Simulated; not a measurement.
Computed with DFT PBE, scalar-relativistic, plane waves, PAW. Settings: cutoff 420 eV, Γ-centred meshes spaced at most about 0.3 Å⁻¹, and about 0.25 Å⁻¹ or finer for metals (2π included), Gaussian smearing. No spin polarisation.

These are static total energies at zero pressure.

**Question.** Which of these relaxed structures of NbAl₄Ga₂ is the lowest in energy?
A.

```xyz
7
Lattice="-2.8179 2.8179 3.8800 2.8179 -2.8179 3.8800 2.8179 2.8179 -3.8800" Properties=species:S:1:pos:R:3 pbc="T T T"
Al    1.4089    1.4089    1.9400
Al    1.4089    1.4089   -1.9400
Al   -1.4089    1.4089    1.9400
Al    1.4089   -1.4089    1.9400
Nb    0.0000    0.0000    3.8800
Ga    0.0000    2.8179    0.0000
Ga    2.8179    0.0000    0.0000
```

B.

```xyz
7
Lattice="2.3337 -8.6277 0.0000 2.3337 8.6277 0.0000 0.0000 0.0000 2.8678" Properties=species:S:1:pos:R:3 pbc="T T T"
Al    2.3337   -6.0925    1.4339
Al    2.3337    6.0925    1.4339
Al    2.3337   -3.6674    0.0000
Al    2.3337    3.6674    0.0000
Nb    0.0000    0.0000    0.0000
Ga    2.3337   -1.2505    1.4339
Ga    2.3337    1.2505    1.4339
```

**Answer.** A. The other, B, lies 62 meV/atom higher. Forms: A I4/mmm; B Cmmm. Counting all near atoms (those within 1.25 times the shortest distance at each site): A has Nb 12, Al 10, Ga 10; B has Nb 14, Al 12, Ga 11. Both come from invented guesses.

Cells relaxed within their symmetry can be saddle points. Some types were kept out of the candidates beforehand, so the set may lack a known form.
